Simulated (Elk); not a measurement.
## Band table of a virtual crystal with nuclear charges 46.46

```
cell (Å)
  0.0000 2.0539 2.0539
  2.0539 0.0000 2.0539
  2.0539 2.0539 0.0000
atom  nuclear charge  fractional position
  1  46.46  0.0000 0.0000 0.0000
```

This is a prototype cell at a chosen volume, and whether it is the ground state is a separate question.

Level of theory: DFT with PBEsol, scalar-relativistic, in Elk 11.2.3 (with local patches); a Γ-centred 16×16×16 k mesh, Fermi–Dirac smearing of 0.054 eV, R·Kmax = 7.5, lmax = 8, sphere radii Z=46.46 2.53 bohr, no spin polarisation. all-electron APW+lo with Dirac cores.

This run: fcc structure.

Fractional nuclear charges stand for the mean of neighbouring elements (virtual-crystal approximation).

Elk's basis wasn't converged run by run.

Path points, in fractions of the reciprocal vectors: Γ (0.000, 0.000, 0.000), X (0.500, 0.000, 0.500), U (0.625, 0.250, 0.625), K (0.375, 0.375, 0.750), L (0.500, 0.500, 0.500), W (0.500, 0.250, 0.750). The distance column jumps between branches of the path. Levels in eV from the Fermi level; bands 5 to 11, counted from the lowest band of the run. The gap is zero.

```
# k(1/Å) point b5 b6 b7 b8 b9 b10 b11
0.000 Γ -6.08 -2.39 -2.39 -2.39 -1.23 -1.23 18.27
0.219 - -5.86 -2.49 -2.31 -2.31 -1.33 -1.19 18.33
0.437 - -5.26 -2.74 -2.07 -2.07 -1.56 -1.08 18.47
0.656 - -4.43 -3.09 -1.71 -1.67 -1.67 -0.92 17.50
0.874 - -3.93 -3.46 -1.19 -1.19 -1.19 -0.73 15.53
1.093 - -3.99 -3.77 -0.68 -0.68 -0.56 0.30 13.09
1.311 - -4.19 -3.97 -0.42 -0.27 -0.27 2.15 10.24
1.530 X -4.28 -4.04 -0.38 -0.12 -0.12 3.24 8.81
1.710 - -4.20 -3.97 -0.47 -0.44 -0.15 3.70 8.80
1.890 - -4.00 -3.73 -1.07 -0.71 -0.27 4.79 8.70
2.070 U -3.76 -3.34 -1.70 -1.01 -0.45 6.17 7.09
3.007 K -3.76 -3.34 -1.70 -1.01 -0.45 6.17 7.09
3.210 - -3.46 -2.89 -2.28 -1.34 -0.71 4.85 7.94
3.413 - -3.20 -2.66 -2.61 -1.57 -1.01 2.83 9.86
3.615 - -3.25 -2.86 -2.44 -1.70 -1.36 1.17 11.68
3.818 - -3.80 -2.87 -2.24 -1.69 -1.68 -0.05 13.50
4.021 - -4.61 -2.76 -2.11 -1.97 -1.58 -0.80 15.64
4.224 - -5.37 -2.59 -2.20 -2.17 -1.42 -1.14 17.68
4.426 - -5.89 -2.45 -2.34 -2.32 -1.29 -1.22 18.27
4.629 Γ -6.08 -2.39 -2.39 -2.39 -1.23 -1.23 18.27
4.850 - -5.86 -2.45 -2.33 -2.33 -1.26 -1.26 18.21
5.071 - -5.26 -2.54 -2.20 -2.20 -1.27 -1.27 16.18
5.292 - -4.55 -2.37 -2.17 -2.17 -1.10 -1.10 13.00
5.512 - -4.23 -2.26 -2.26 -1.39 -0.77 -0.77 9.89
5.733 - -4.23 -2.37 -2.37 -0.47 -0.47 0.19 7.16
5.954 L -4.27 -2.41 -2.41 -0.35 -0.35 1.23 5.75
6.134 - -4.16 -2.47 -2.33 -0.79 -0.36 1.81 5.77
6.314 - -3.89 -2.66 -2.09 -1.46 -0.40 2.92 5.83
6.495 - -3.52 -2.93 -2.04 -1.74 -0.44 4.20 5.99
6.675 - -3.19 -3.15 -2.44 -1.39 -0.40 5.59 6.36
6.855 - -3.38 -2.87 -2.68 -1.26 -0.22 6.97 7.05
7.035 W -3.45 -2.76 -2.76 -1.27 -0.13 7.81 7.81
7.227 - -3.61 -3.32 -2.06 -1.09 -0.13 6.31 8.83
7.418 - -3.92 -3.72 -1.27 -0.75 -0.12 4.90 8.81
7.609 - -4.18 -3.96 -0.50 -0.48 -0.12 3.75 8.81
7.800 X -4.28 -4.04 -0.38 -0.12 -0.12 3.24 8.81
```

Time and hardware: the Elk run behind this needed 25 s (wall time) on one thread of Arm Neoverse N1. The command was `OMP_NUM_THREADS=1 elk`. The host was shared with other jobs.
